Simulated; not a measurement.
The calculation used an electronic-structure code, DFT PBE, scalar-relativistic, plane waves, PAW. Settings: cutoff 420 eV, Γ-centred meshes spaced at most about 0.3 Å⁻¹, and about 0.25 Å⁻¹ or finer for metals (2π included), Gaussian smearing. No spin polarisation.

All energies are static (0 K, no zero-point motion).

Compare these two cells of Li3SiN2, each relaxed at this level.

A.

```
Li Si N
1.0
     3.55165    0.00000    0.00000
     0.00000    3.55165    0.00000
     0.00000    0.00000    8.71912
Li Si N
3 1 2
Direct
  0.50000 0.50000 0.62578
  0.50000 0.50000 0.37422
  0.50000 0.50000 0.00000
  0.00000 0.00000 0.50000
  0.00000 0.50000 0.50000
  0.50000 0.00000 0.50000
```

B.

```
Li Si N
1.0
     3.05970    0.00000    0.00000
     0.00000    3.05970    0.00000
     0.00000    0.00000    7.11455
Li Si N
3 1 2
Direct
  0.00000 0.00000 0.80239
  0.00000 0.00000 0.19761
  0.00000 0.00000 0.50000
  0.50000 0.50000 0.00000
  0.50000 0.50000 0.23691
  0.50000 0.50000 0.76309
```

Problem. Which form is favoured at zero pressure, and by what margin per atom?

Solution. A is lower, by 88 meV/atom. A has space group P4/mmm (No. 123), 18.3 Å³/atom and no gap on its mesh; B has space group P4/mmm (No. 123), 11.1 Å³/atom and no gap. Counting N atoms around Li and Si (those within 1.25 times the shortest such distance or 1.15 times the sum of covalent radii, 1.27 where that leaves under three; the shortest distance is added where it exceeds 1.18 times the sum of covalent radii; a slash parts the counts of unlike sites), A has Li 4/8 from 4.7 Å, Si 4 and B has Li 4/8 from 2.9 Å, Si 2. Both come from invented guesses. The lowest form computed isn't among them: it has space group P1 (No. 1), 12.0 Å³/atom and lies 0.50 eV/atom below the best shown.

No dispersion correction is applied, so the spacing and binding between layers, chains or molecules are poorly described (P4/mmm at 18.3 Å³/atom), and this can change margins and order among such cells. In P4/mmm at 18.3 Å³/atom, P4/mmm at 11.1 Å³/atom an odd number of electrons in the primitive cell allows no gap without spin; a larger cell or a magnetic state could open one. Cells relaxed within their symmetry can be saddle points. Some candidate types were left out of the draw beforehand, so a known form may be missing.
